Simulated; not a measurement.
**Two self-consistent states of LiVO2**

Aim: solve LiVO2 (a borrowed structure type, volume estimated) from each of its saved states, at one geometry and mesh, and see which is lowest and how they differ.

All numbers below are computed with an electronic-structure code (DFT, PBE, plane waves, PAW).

## (1) The cell

The structure is orthorhombic, space group Pmmn (No. 59). Conventional cell: a = 2.654 Å, b = 4.442 Å, c = 5.883 Å, α = 90.00°, β = 90.00°, γ = 90.00°. Around O (site symmetry mm2) lie 2 V at 1.78 Å and 4 Li at 2.23 Å. Li (site symmetry mm2) has 6 O at 2.14 to 2.23 Å as nearest neighbours. O (site symmetry mm2) has 4 V at 1.81 to 2.24 Å and 2 Li at 2.14 Å as nearest neighbours. Around V (site symmetry mm2) lie 6 O at 1.78 to 2.24 Å.

Its coordinates follow in the input file.

The states: A, V13 up, V14 down, V15 up, V16 down (collinear spin); B, V13 up, V14 up, V15 down, V16 down (collinear spin). Each run reads its own saved solution as saved_state.

## (2) Run from state A

The input, input.yaml:

```yaml
crystal:
  lattice:
    - [2.65384429, 0.0, 0.0]
    - [0.0, 5.88319783, 0.0]
    - [0.0, 0.0, 8.88327601]
  atoms:
    - { symbol: O, position: [0.25, 0.172, 0.375] }
    - { symbol: O, position: [0.25, 0.172, 0.875] }
    - { symbol: O, position: [0.75, 0.828, 0.125] }
    - { symbol: O, position: [0.75, 0.828, 0.625] }
    - { symbol: Li, position: [0.25, 0.133, 0.125] }
    - { symbol: Li, position: [0.25, 0.133, 0.625] }
    - { symbol: Li, position: [0.75, 0.867, 0.375] }
    - { symbol: Li, position: [0.75, 0.867, 0.875] }
    - { symbol: O, position: [0.25, 0.582, 0.375] }
    - { symbol: O, position: [0.25, 0.582, 0.875] }
    - { symbol: O, position: [0.75, 0.418, 0.125] }
    - { symbol: O, position: [0.75, 0.418, 0.625] }
    - { symbol: V, position: [0.25, 0.6265, 0.125], spin: 2.0 }
    - { symbol: V, position: [0.25, 0.6265, 0.625], spin: -2.0 }
    - { symbol: V, position: [0.75, 0.3735, 0.375], spin: 2.0 }
    - { symbol: V, position: [0.75, 0.3735, 0.875], spin: -2.0 }
kpoints:
  mp_grid: { grid: [7, 3, 2], shift: [0, 0, 0] }
magnetization:
  spin_polarized: true
scf:
  occupations: { method: fermi_dirac, width: 0.0216 }
  lower_state_search: "off"
  max_iter: 200
hamiltonian:
  pseudopotentials: { kind: paw }
  xc: pbe
basis:
  ecutwfc: 420
  fft_grid_basis: typed
output:
  forces: true
  stress: true
  eigenvalues: true
  bader: true
  populations: true
  elf: true
  write_potential: true
  volumetric_format: npy
  dos:
    e_range: [-12, 8]
    de: 0.05
    projected: { site_lists: { Li: [Li], O: [O], V: [V] } }
checkpoint:
  read: saved_state
```

## (4) State B: the run

Edit input.yaml of step 2 so:

```diff
@@ -18,6 +18,7 @@
     - { symbol: O, position: [0.75, 0.418, 0.625] }
-    - { symbol: V, position: [0.25, 0.6265, 0.125], spin: 2.0 }
-    - { symbol: V, position: [0.25, 0.6265, 0.625], spin: -2.0 }
-    - { symbol: V, position: [0.75, 0.3735, 0.375], spin: 2.0 }
-    - { symbol: V, position: [0.75, 0.3735, 0.875], spin: -2.0 }
+    - { symbol: V, position: [0.25, 0.6265, 0.125] }
+    - { symbol: V, position: [0.25, 0.6265, 0.625] }
+    - { symbol: V, position: [0.75, 0.3735, 0.375] }
+    - { symbol: V, position: [0.75, 0.3735, 0.875] }
+  symmetry: { detect: false, time_reversal: true }
 kpoints:
```

(Steps that only read results are left out.)

Before running it: what results should come out? Wanted: for each run, free energy; largest site moment; size of the net moment; gap; pressure; largest force.

**Answer**, as computed:

| state | free energy (meV/atom) | largest site moment (μB) | size of the net moment (μB/cell) | gap (eV) | pressure (GPa) | largest force (eV/Å) | SCF cycles |
| --- | --- | --- | --- | --- | --- | --- | --- |
| A | 10.2 | 1.08 | 0.00 | metal | 42.8 | 6.42 | 11 |
| B | 0.0 | 1.08 | 0.00 | metal | 42.6 | 6.50 | 11 |

What this shows: State B lies lowest, 10.2 meV per atom under state A. The atoms are far from rest (forces to 6.5 eV/Å), so order and character hold for this geometry alone. Every run converged, so convergence alone does not show that a state is the lowest.

Caveats: a 3d oxide or halide that comes out metallic without a U or exact exchange, which may be an insulator in nature; the k mesh is coarse for a cell without a gap; atoms or cell far from equilibrium.

Run times: of two timed runs behind this (inputs of 16 atoms), the shorter needed 89 s of wall time and the longer 1.7 min, on 2 threads (processor not recorded). The program was a development build.
